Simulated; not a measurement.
All numbers below come from DFT PBE, scalar-relativistic, plane waves, PAW. Cutoff 420 eV, Γ-centred 12×12×2 mesh (10-atom cell), Gaussian smearing of 0.02 eV, no spin polarisation.

The zero of energy is the elements' standard structures at the same level; no fitted shifts are applied.

Question: Give a relaxed trial structure of a trigonal semiconductor with formula Si3As2, with a gap near 0.9 eV, a formation energy near −0.05 eV/atom and a density near 3.1 g/cm³, in a cell of 10 atoms. Its symmetry should be P-3m1 (No. 164).

Answer: Si3As2, space group P-3m1 (No. 164). Around Si on its first site lie 4 Si at 2.32–2.35 Å; Si on its second site has 1 Si at 2.35 Å and 3 As at 2.42 Å; Si on its third site is surrounded by 1 Si at 2.34 Å and 3 As at 2.41 Å; around As on its first site lie 3 Si at 2.42 Å; 1 more site not described.

```cif
data_structure
_symmetry_space_group_name_H-M 'P-3m1'
_symmetry_Int_Tables_number 164
_cell_length_a 3.7421
_cell_length_b 3.7421
_cell_length_c 20.4030
_cell_angle_alpha 90.000
_cell_angle_beta 90.000
_cell_angle_gamma 120.000
_cell_volume 247.43
loop_
_atom_site_label
_atom_site_type_symbol
_atom_site_symmetry_multiplicity
_atom_site_Wyckoff_symbol
_atom_site_fract_x
_atom_site_fract_y
_atom_site_fract_z
_atom_site_occupancy
Si1 Si 2 d 0.33333 0.66667 0.52057 1
Si2 Si 2 d 0.66667 0.33333 0.36419 1
Si3 Si 2 c 0.00000 0.00000 0.05728 1
As1 As 2 c 0.00000 0.00000 0.68887 1
As2 As 2 d 0.33333 0.66667 0.11009 1
```

| Quantity | Value |
| --- | --- |
| Volume per atom | 24.7 Å³ |
| Density | 3.1 g/cm³ |
| Energy over the elements | −0.051 eV/atom |
| Gap on the 12×12×2 mesh of the 10-atom cell | 0.88 eV |

It was reached by relaxing an invented guess, and it needn't be the stable form of this composition. The answer needn't be unique; the calculation gave this one.

Weakly bound directions are ill-defined at this level, which has no dispersion term. Kohn–Sham gaps at this level usually fall short of measured ones. The reference form of As is held partly by dispersion forces, which this level lacks. A later test with randomly moved atoms came back to the same energy, though modes that don't fit the test's cell weren't probed.

Time and hardware: 3 of the runs behind this (PBE cell relaxation; inputs of 10 atoms) took 34 s to 5.8 min of wall time each, on one thread of Intel Xeon Platinum 8259CL (Skylake/Cascade Lake). Launch command: `dft run input.yaml --threads 1 --pin off --max-ram 2560MiB --backend cpu --events-out ev --progress --plain --runs-dir out`. The hosts were shared, and the program was a development build.
